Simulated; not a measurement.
# Tl, bcc: geometry optimisation

The calculation used DFT, RPBE, plane waves (420 eV) with PAW, scalar-relativistic. (PAW data from PBE, frozen cores regenerated.)

k-point mesh 12×12×12, Fermi-Dirac smearing 0.1 eV, no spin polarisation. Cell and atoms relax.

Starting structure:

```yaml
crystal:
  lattice:
    - [-1.9137783729, 1.9137783729, 1.9137783729]
    - [1.9137783729, -1.9137783729, 1.9137783729]
    - [1.9137783729, 1.9137783729, -1.9137783729]
  atoms:
    - { symbol: Tl, position: [0.0, 0.0, 0.0] }
hamiltonian:
  xc: rpbe
  pseudopotentials:
    kind: paw
    paw:
      Tl: "pseudopotentials/Tl.paw"
basis:
  ecutwfc: 420
  fft_grid_basis: typed
kpoints:
  mp_grid: { grid: [12, 12, 12], shift: [0, 0, 0] }
magnetization:
  spin_polarized: false
scf:
  occupations: { method: fermi_dirac, width: 0.1 }
relax:
  max_steps: 60
  f_tol: 0.01
  cell: {}
```

Question: The pressure at the start is 6.1 GPa. By how much does the volume change?

Answer: From 28.04 to 33.82 Å³ per atom, 20.6 %. The final cell has a = 4.075 Å.

Question: How much energy does the relaxation gain?

Answer: 88.9 meV per atom.

The RPBE relaxation behind this took 2.8 s of wall time on 2 threads (processor not recorded). The program was a development build.
